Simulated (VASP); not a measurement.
GeRh:

```xyz
2
Lattice="3.0145 0.0000 0.0000 0.0000 3.0145 0.0000 0.0000 0.0000 3.0145" Properties=species:S:1:pos:R:3 pbc="T T T"
Ge    0.0000    0.0000    0.0000
Rh    1.5073    1.5073    1.5073
```

The cell was built by a generator and needn't be a form met in nature.

Base run:

| Quantity | Value |
| --- | --- |
| Program | VASP 6.6.1 |
| Functional | r2SCAN |
| Potentials or basis | VASP PAW PBE potentials, release 64 (Ge_d, Rh_pv) |
| Cutoff | 520 eV |
| k mesh | 6 × 6 × 6 |
| Occupations | tetrahedron |
| Spin | no spin polarisation |

Its results: band gap on the k mesh none (metal or under the smearing width); pressure 7.0 GPa.

Q: The run is repeated on the same cell with these changes: further incar settings from ALGO = Normal; EDIFF = 1e-07; NBANDS = 22 to ALGO = Normal; EDIFF = 1e-06; NBANDS = 22; hubbard terms from none to Rh d U = 5.0 eV. What comes out?

A: Band gap on the k mesh none (metal or under the smearing width); pressure 0.1 GPa.

Caveats: the PAW data sets were made with another functional, which shifts forces and pressure a little; tetrahedron occupations give inexact forces and stress in metals; U without spin polarisation on a metal has little footing (some runs); the U is typed as a test and isn't derived for this compound (some runs).

Wall time of the runs with 2 atoms in the input: r2SCAN single point, 76 s; r2SCAN+U single point, 80 s. They ran on one MPI rank of AMD EPYC 7R43 (Zen 3). Launch command: `mpirun -np 1 vasp_std > vasp.out`. This isn't a like-for-like benchmark. The hosts were shared with other jobs.
